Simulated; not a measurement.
All numbers below come from DFT PBE, scalar-relativistic, plane waves, PAW. All cells share a 420 eV cutoff and Γ-centred k meshes spaced about 0.3 Å⁻¹ or finer (0.25 for metals, 2π included). No spin polarisation.

These are static total energies at zero pressure.

Two relaxed structures of ZnCdS₂:

A.

```
CELL_PARAMETERS angstrom
3.99257 0.00000 0.00000
0.00000 6.99236 0.00000
0.00000 0.00000 6.57430
ATOMIC_POSITIONS crystal
Zn 0.00000 0.83873 0.49851
Zn 0.00000 0.16127 0.99851
Cd 0.50000 0.32925 0.50188
Cd 0.50000 0.67075 0.00188
S 0.00000 0.14836 0.35789
S 0.50000 0.68097 0.39173
S 0.00000 0.85164 0.85789
S 0.50000 0.31903 0.89173
```

B.

```
CELL_PARAMETERS angstrom
3.99692 0.00000 0.00000
0.00000 3.99692 0.00000
0.00000 0.00000 5.74399
ATOMIC_POSITIONS crystal
Zn 0.00000 0.00000 0.00000
Cd 0.50000 0.50000 0.50000
S 0.50000 0.00000 0.77510
S 0.00000 0.50000 0.22490
```

Question: Which is lower in energy, and by how much?

Answer: A is lower, by 5 meV/atom. A has Zn and Cd ordered on wurtzite sites, space group Pmc2_1 (No. 26), 22.9 Å³/atom and a gap of 1.43 eV on its mesh; B has Zn and Cd ordered on zinc blende sites, space group P-4m2 (No. 115), 22.9 Å³/atom and a gap of 1.37 eV. In A, around Zn lie 4 S at 2.35–2.39 Å; Cd is surrounded by 4 S at 2.55–2.56 Å; around S on its first site lie 2 Zn at 2.35–2.36 Å and 2 Cd at 2.55 Å; 1 more site not described. In B, around Zn lie 4 S at 2.38 Å; Cd is surrounded by 4 S at 2.55 Å; S is surrounded by 2 Zn at 2.38 Å and 2 Cd at 2.55 Å. Both come from trial cells of a structure search.

Kohn–Sham gaps at this level usually fall short of measured ones. With atoms moved at random, A came back. B had no clear such test and can be a saddle point.

Run times: of two of the runs behind this (PBE cell relaxation; inputs of 4 to 8 atoms), the shorter needed 2 min of wall time and the longer 6.7 min, on one thread of AMD EPYC 7571. Launch command: `dft run input.yaml --threads 1 --pin off --max-ram 2560MiB --backend cpu --events-out ev --progress --plain --runs-dir out`. The hosts were shared, so the times are rough. The program was a development build.
